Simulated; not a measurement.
## VSe2 and its competing phases

All numbers below come from DFT PBE, scalar-relativistic, plane waves, PAW. All cells share a 420 eV cutoff and Γ-centred k meshes spaced about 0.3 Å⁻¹ or finer (0.25 for metals, 2π included). Spin is collinear.

Formation energies are uncorrected and refer to the elements' standard structures at the same level.

All energies are static (0 K, no zero-point motion). For metals, differences of a few meV/atom aren't resolved. Weakly bound directions are ill-defined at this level, which has no dispersion term (P6_3/mmc, P-3m1), and this can change margins and order among such cells. No Hubbard U is applied to the 3d shell of V. The reference form of Se is held partly by dispersion forces, which this level lacks. The magnetic state reached may not be the lowest.

The competitors are the elements and 6 reference phases of this chemical system (from databases or known types: V2Se9, V3Se4, V5Se4, V5Se8, VSe, VSe2), relaxed at the same level; other known phases may be missing.

The candidate was reached from: NbSe2 type (P6_3/mmc).

```
CELL_PARAMETERS angstrom
3.34091 0.00000 0.00000
-1.67045 2.89331 0.00000
0.00000 0.00000 28.85194
ATOMIC_POSITIONS crystal
V 0.00000 0.00000 0.87500
V 0.00000 0.00000 0.12500
V 0.00000 0.00000 0.37500
V 0.00000 0.00000 0.62500
Se 0.33333 0.66667 0.93036
Se 0.66667 0.33333 0.18036
Se 0.33333 0.66667 0.81964
Se 0.66667 0.33333 0.06964
Se 0.33333 0.66667 0.43036
Se 0.66667 0.33333 0.68036
Se 0.33333 0.66667 0.31964
Se 0.66667 0.33333 0.56964
```

Question: Is it stable, and against what?

Answer: Stable against them. Its formation energy is -0.714 eV/atom. The lowest competing phase at this composition is this:

```
phase      space group             source  share of atoms  ΔE_f (eV/atom)
 VSe2  P-3m1 (No. 164)  Materials Project          1.0000          -0.700
```

The candidate lies 14 meV/atom below this phase. The candidate matches no cell in the subsets of the Crystallography Open Database and the Materials Project at hand. So it is stable against the phases compared, though an unlisted phase or errors of the functional could undo that. Phonons aren't part of this comparison. It carries opposed moments near 0.9 μB on the magnetic atoms, averaged by element; signs in the order of the file + + − − 0 0 0 0 0 0 0 0.
